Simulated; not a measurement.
These are results of an electronic-structure code, DFT PBE, scalar-relativistic, plane waves, PAW, and for the lanthanide a 4f-in-core norm-conserving potential, not measurements. Settings: cutoff 660 eV, Γ-centred meshes spaced at most about 0.3 Å⁻¹, and about 0.25 Å⁻¹ or finer for metals (2π included), Gaussian smearing. No spin polarisation in the final relaxations.

Temperature and zero-point effects are left out. All come from trial cells, and lower structures may exist.

Task: These unrelaxed guesses for PrB are each relaxed within their symmetry. Order them by the energy at which they end, lowest first.
1.

```xyz
2
Lattice="3.3861 0.0000 0.0000 0.0000 3.3861 0.0000 0.0000 0.0000 3.3861" Properties=species:S:1:pos:R:3 pbc="T T T"
Pr    1.6930    1.6930    1.6930
B     0.0000    0.0000    0.0000
```

2.

```xyz
2
Lattice="0.0000 2.5053 2.5053 2.5053 0.0000 2.5053 2.5053 2.5053 0.0000" Properties=species:S:1:pos:R:3 pbc="T T T"
Pr    2.5053    2.5053    2.5053
B     0.0000    0.0000    0.0000
```

3.

```xyz
4
Lattice="2.8972 0.0000 0.0000 0.0000 2.8972 0.0000 0.0000 0.0000 8.7111" Properties=species:S:1:pos:R:3 pbc="T T T"
Pr    0.0000    1.4486    7.6801
Pr    1.4486    0.0000    1.0310
B     0.0000    1.4486    3.2882
B     1.4486    0.0000    5.4229
```

4.

```xyz
2
Lattice="0.0000 2.4954 2.4954 2.4954 0.0000 2.4954 2.4954 2.4954 0.0000" Properties=species:S:1:pos:R:3 pbc="T T T"
Pr    0.0000    0.0000    0.0000
B     1.2477    1.2477    1.2477
```

Result: 1 (ends in Pm-3m, caesium chloride type, 0 meV/atom), 2 (ends in Fm-3m, rock salt type, 64 meV/atom), 3 (ends in P4/nmm, 0.35 eV/atom), 4 (ends in F-43m, zinc blende type, 0.45 eV/atom). Even the lowest end lies +0.49 eV/atom against the elements.

Cells relaxed within their symmetry can be saddle points. Some types were kept out of the candidates beforehand, so the set may lack a known form.

The lanthanide is trivalent by construction, without f bands, f moments or other valences. The reference runs of the other elements, and any phases without the lanthanide, used 420 eV, which shifts energies against them by under 10 meV/atom. The lanthanide's reference is the lowest of its hcp, dhcp and fcc cells.

Time and hardware: 4 of the runs behind this (PBE cell relaxation; inputs of 2 to 4 atoms) took 57 s to 4 min of wall time each, on one thread of Intel Xeon at 2.5 GHz (Skylake/Cascade Lake). Launch command: `dft run input.yaml --threads 1 --pin off --max-ram 2560MiB --backend cpu --events-out ev --progress --plain --runs-dir out`. The hosts were shared with other jobs. The program was a development build.
